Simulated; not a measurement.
Formation energy of ReO3-type ReI₃

Computed with an electronic-structure code (plane waves, PAW, 420 eV cutoff): PBEsol, scalar-relativistic, collinear spin, 6×6×6 k-mesh, Gaussian smearing of 0.05 eV; PAW files: the program's generated set soft_2.

The start was a prototype's sites filled with these elements. The Crystallography Open Database lists the compound in space group P21/m, so this is a trial structure. The ideal cubic cell shuts out tilts of the octahedra, which such structures often take.

Symmetry: Pm-3m, No. 221, cubic system. The conventional cell has a = 5.458 Å, b = 5.458 Å, c = 5.458 Å, α = 90.00°, β = 90.00°, γ = 90.00°. Re (site symmetry m-3m) has 6 I at 2.73 Å as nearest neighbours. I (site symmetry 4/mmm) has 2 Re at 2.73 Å as nearest neighbours. (Shells end 15 % past the nearest neighbour.)

The elements were computed in their standard states with the same datasets, cutoff and functional. The compound's run is ferromagnetic, with site spin moments Re 1.98; I 0.10 μB. Absolute energies hang on the potentials; compare differences alone.

Energy of the relaxed cell (4 atoms, smearing extrapolated to zero): -33031.453 eV. Elements, in eV/atom: Re -10737.247, I -7432.288.

Problem. What is the formation energy?

Solution. [-33031.453 − (1 × -10737.247 + 3 × -7432.288)] / 4 = 0.66 eV/atom, or 64 kJ per mole of atoms.

The value is for 0 K, without zero-point energy. Uncorrected semilocal values for oxides, chalcogenides and halides often miss by tenths of an eV an atom. A positive value means that this structure is unstable even against the elements at this level.

Scalar-relativistic only: spin–orbit splittings of the heavy atoms' levels are missing. The run wasn't fully tested for a lower electronic state. Site moments are of spin, integrated over atomic spheres. Only parallel moments were tried, so the real magnetic order may be another.

Timing: the run behind this (4 atoms in its input, 3 SCF iterations) took 8.5 s on 4 threads (processor not recorded). The program was a development build.
